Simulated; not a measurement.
An input:

```yaml
crystal:
  lattice:
    - [-1.585352502, 1.585352502, 1.585352502]
    - [1.585352502, -1.585352502, 1.585352502]
    - [1.585352502, 1.585352502, -1.585352502]
  atoms:
    - { symbol: Pd, position: [0.0, 0.0, 0.0] }
hamiltonian:
  xc: rpbe
  pseudopotentials:
    kind: paw
    paw:
      Pd: "pseudopotentials/Pd.paw"
basis:
  ecutwfc: 420
  fft_grid_basis: typed
kpoints:
  mp_grid: { grid: [23, 23, 23], shift: [0, 0, 0] }
magnetization:
  spin_polarized: false
scf:
  occupations: { method: fermi_dirac, width: 0.1 }
```

Output

```
Engine: dft, x86_64-unknown-linux-gnu
Pseudopotentials: kind: paw
Pseudopotential: Pd, paw, valence charge 18, recommended cutoff 420 eV (normal) 
Functional definition: RPBE
  parameter kappa = 0.804
  parameter beta = 0.06672455060314922
  exchange = rpbe_x(kappa = kappa, mu = beta*pi^2/3)
  correlation = pbe_c(beta = beta)
Crystal: 1 atoms, lattice volume = 15.938 Å³
Basis set: ecut = 420 eV, 321 PW (Γ)
Bands: 13, of which v1, the nominal top of the filled ones, is band 9 counted from 1 (8 counted from 0)
Symmetry: 48 space group operations
Space group: Im-3m (ITA 229), of the structure as read, at distance tolerance 2.5e-5 Å
k-points: 364 of 12167
Non-local potential: Pd, projectors of the file, l = 0: 2, l = 1: 2, l = 2: 2, l = 3: 1
PAW form: soft (Blöchl's): semilocal exchange-correlation on the pseudo side does not see the compensation charge
PAW frozen core: Pd, regenerated for the run's functional, and the local potential with it (the file was generated under x = pbe(κ = 0.804, μ = 0.2195149727645171), c = pbe(β = 0.06672455060314922))
PAW one-centre angular grid: Pd, 590 points (default); XC on 64 Gauss nodes
Initial density: superposition of atomic densities (neutral atoms: chi_scale 0, normalization atom), corrected by the library's trained network
Initial wavefunctions: pseudopotential atomic-orbital guess
Functional: x = rpbe, c = pbe(β = 0.06672455060314922)
SCF iter   1: F=—  HF=-6980.557273 eV  |F-HF|=—  |Δ(HF+E_count)|=         —  Δρ=9.24e-3  dr2=1.12e-2  ethr=1.77e-3  ⟨swp⟩=5.0  Hψ=27188  notcnv=0
SCF iter   2: F=—  HF=-6980.555341 eV  |F-HF|=—  |Δ(HF+E_count)|=   1.93e-3  Δρ=4.93e-3  dr2=2.71e-3  ethr=6.21e-5  ⟨swp⟩=2.6  Hψ=10327  notcnv=0
SCF iter   3: F=—  HF=-6980.554607 eV  |F-HF|=—  |Δ(HF+E_count)|=   7.34e-4  Δρ=1.65e-3  dr2=8.66e-5  ethr=1.51e-5  ⟨swp⟩=2.1  Hψ=6634  notcnv=0
SCF iter   4: F=—  HF=-6980.554675 eV  |F-HF|=—  |Δ(HF+E_count)|=   6.76e-5  Δρ=1.27e-4  dr2=4.97e-7  ethr=4.81e-7  ⟨swp⟩=2.4  Hψ=6659  notcnv=0
iter 5 did not close the SCF: its close was put off for the readings that it lacked (scf_convergence_deferred on its scf_iter line)
SCF iter   5: F=-6980.554676 eV  HF=-6980.554676 eV  |F-HF|=6.34e-9  |Δ(HF+E_count)|=   1.38e-6  Δρ=1.14e-5  dr2=8.77e-9  ethr=2.76e-9  ⟨swp⟩=2.0  Hψ=7486  notcnv=0
SCF iter   6: F=-6980.554676 eV  HF=-6980.554676 eV  |F-HF|=2.73e-12  |Δ(HF+E_count)|=   7.77e-9  Δρ=5.55e-7  dr2=2.30e-11  ethr=4.87e-11  ⟨swp⟩=1.0  Hψ=12542  notcnv=0
SCF 1 converged in 6 iterations: F = -6980.554676 eV  dr2 = 2.30e-11
SCF converged after 6 iterations
Free energy (F): -6980.554676 eV
Harris-Foulkes:  -6980.554676 eV  (|F-HF|=2.73e-12)
Internal energy: -6980.509438 eV  (E = F + TS)
E sigma→0 (E₀):  -6980.532057 eV
Entropy (-TS):   -0.045238 eV (-45.238 meV/atom)
Fermi energy:    17.948455 eV
--- Per-component energies (eV) ---
  E_band       = -164.730934
  E_kinetic    = 512.998903
  E_local      = -1857.978335  (includes V_loc(G=0)·N_el)
  E_nonlocal   = 216.652097
  E_hartree    = 751.788537
  E_xc         = -168.371903
  E_vxc        = -210.840357  (∫ρ·V_xc dr)
  E_paw        = -3758.043049  (= ΣΔE_a)
  E_vpaw       = -329.140299  (= ΣTr[D̂ρ^β])
  E_aug_tail   = 0.000211  (compensation charges beyond the density's cutoff)
  E_ewald      = -2677.447057
  E_core_change = -0.108841  (= ΣΔE_core)
  E_smearing   = -0.045238  (= −TS)
  E_closure    = 0.000000  (closes the sum)
  Σ components = -6980.554676   (vs F -6980.554676, Δ=0.00e0)
```

Command:

```sh
dft run input.yaml --threads 2 --pin off --max-ram 5120MiB --backend cpu --events-out ev --progress --plain --runs-dir out
```

On 2 threads of Intel(R) Xeon(R) Platinum 8488C (Sapphire Rapids) (shared host) this took about 1.2 s of wall time and 2.2 s of CPU time.
